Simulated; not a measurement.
Energy ranking of ZrCrAu2O3 structures

Level of theory: DFT PBE, scalar-relativistic, plane waves, PAW. All cells share a 420 eV cutoff and Γ-centred k meshes spaced at most about 0.3 Å⁻¹ (about 0.25 or finer for metals, 2π included). Spin is collinear in cells that carry moments; the others ran without spin or lost their moments.

Formation energies are uncorrected and refer to the elements' standard structures at the same level (O₂ as a molecule).

All energies are static (0 K, no zero-point motion). The comparison covers the computed candidates alone. Weakly bound directions are ill-defined at this level, which has no dispersion term (P4mm at 17.2 Å³/atom, P4mm at 16.6 Å³/atom, P-6m2, P4/mmm), and this can change margins and order among such cells. These runs have no spin–orbit coupling, which can matter for Au. No Hubbard U is applied to the 3d shell of Cr. Another magnetic order may lie lower.

Invented guesses were relaxed alike, and ends that match in structure, energy and magnetic state were merged. ΔE counts from the first row. Coordination counts O atoms around Au, Cr and Zr (those within 1.25 times the shortest such distance or 1.15 times the sum of covalent radii; a plus sign parts nearer from farther groups; the shortest distance is added where it is long for a bond; a slash parts the counts of unlike sites).

| # | reached from | type and space group | atoms | Å³/atom | coordination | ΔE (meV/atom) | gap on mesh (eV) | moments |
| --- | --- | --- | --- | --- | --- | --- | --- | --- |
| 1 | a relaxed cell, shaken at random and relaxed again | Cm (No. 8) | 7 | 17.7 | Zr 1+4, Cr 4, Au 1/8 from 3.3 Å | 0 | 0.00 | parallel, 2.8 μB |
| 2 | random cell | P4mm (No. 99) | 7 | 17.2 | Zr 1+4, Cr 4, Au 3 from 3.0 Å | 34 | 0.00 | parallel, 2.8 μB |
| 3 | random cell | P4mm (No. 99) | 7 | 16.6 | Zr 1+4, Cr 4, Au 3 from 2.9 Å | 231 | 0.00 | none |
| 4 | random cell | P-6m2 (No. 187) | 7 | 17.2 | Zr 6, Cr 3, Au 2 from 2.9 Å | 264 | 0.00 | parallel, 1.9 μB |
| 5 | random cell | P4/mmm (No. 123) | 7 | 17.8 | Zr 4, Cr 4, Au 1 from 2.5 Å | 818 | 0.00 | parallel, 1.3 μB |

The lowest: Space group Cm (No. 8), monoclinic, a = 5.511 Å, b = 5.520 Å, c = 8.308 Å, β = 101.4°. Zr is surrounded by 1 O at 1.81 Å, 4 O at 2.12–2.13 Å and 4 Cr at 3.17–3.19 Å; around Cr lie 4 O at 2.09 Å, 1 Au at 2.61 Å, 1 Au at 2.95 Å and 4 Zr at 3.17–3.19 Å; Au on its first site is surrounded by 4 Au at 2.78 Å and 1 Cr at 2.95 Å; around Au on its second site lie 1 O at 2.27 Å, 1 Cr at 2.61 Å and 4 Au at 2.78 Å; around O on a site of symmetry 1 lie 2 Cr at 2.09 Å and 2 Zr at 2.12–2.13 Å; 1 more site not described. Its energy over the elements is −1.48 eV/atom. A negative formation energy is needed for stability but isn't enough: competing phases decide. An observed structure of this formula, if there is one, may be missing.

```
Zr Cr Au O
1.0
     2.75546   -2.76010    0.00000
     2.75546    2.76010    0.00000
    -1.64292    0.00000    8.14409
Zr Cr Au O
1 1 2 3
Cartesian
  2.1716 0.0000 5.2483
  -0.5735 0.0000 3.6651
  1.4305 0.0000 1.4977
  4.1855 0.0000 1.1623
  0.7983 1.3876 4.4087
  0.7983 -1.3876 4.4087
  2.1839 0.0000 7.0618
```

The second: Space group P4mm (No. 99), tetragonal, a = 3.867 Å, c = 8.073 Å. Zr has 1 O at 1.81 Å, 4 O at 2.12 Å and 4 Cr at 3.24 Å; Cr is surrounded by 4 O at 2.12 Å, 4 Au at 2.92 Å and 4 Zr at 3.24 Å; Au is surrounded by 4 Au at 2.73 Å, 2 Cr at 2.92 Å and 3 O at 3.04–3.05 Å; O on a site of symmetry 2mm is surrounded by 2 Cr at 2.12 Å, 2 Zr at 2.12 Å, 4 O at 2.73 Å and 1 Au at 3.05 Å; 1 more site not described. Counting O atoms around Au, Cr and Zr, the first has Zr 1+4, Cr 4, Au 1/8 from 3.3 Å and the second has Zr 1+4, Cr 4, Au 3 from 3.0 Å. Cells relaxed within their symmetry can be saddle points.

Space group P4mm (No. 99). a = 3.867 Å, b = 3.867 Å, c = 8.073 Å, α = 90.00°, β = 90.00°, γ = 90.00°
```csv
atom,site,symmetry,x,y,z
Zr,1b,4mm,0.5000,0.5000,0.6504
Cr,1a,4mm,0.0000,0.0000,0.4351
Au,2c,2mm.,0.0000,0.5000,0.1641
O,2c,2mm.,0.0000,0.5000,0.5415
O,1b,4mm,0.5000,0.5000,0.8742
```

Some structure types and database cells were kept out of the candidates from the start, so a known form may be missing.
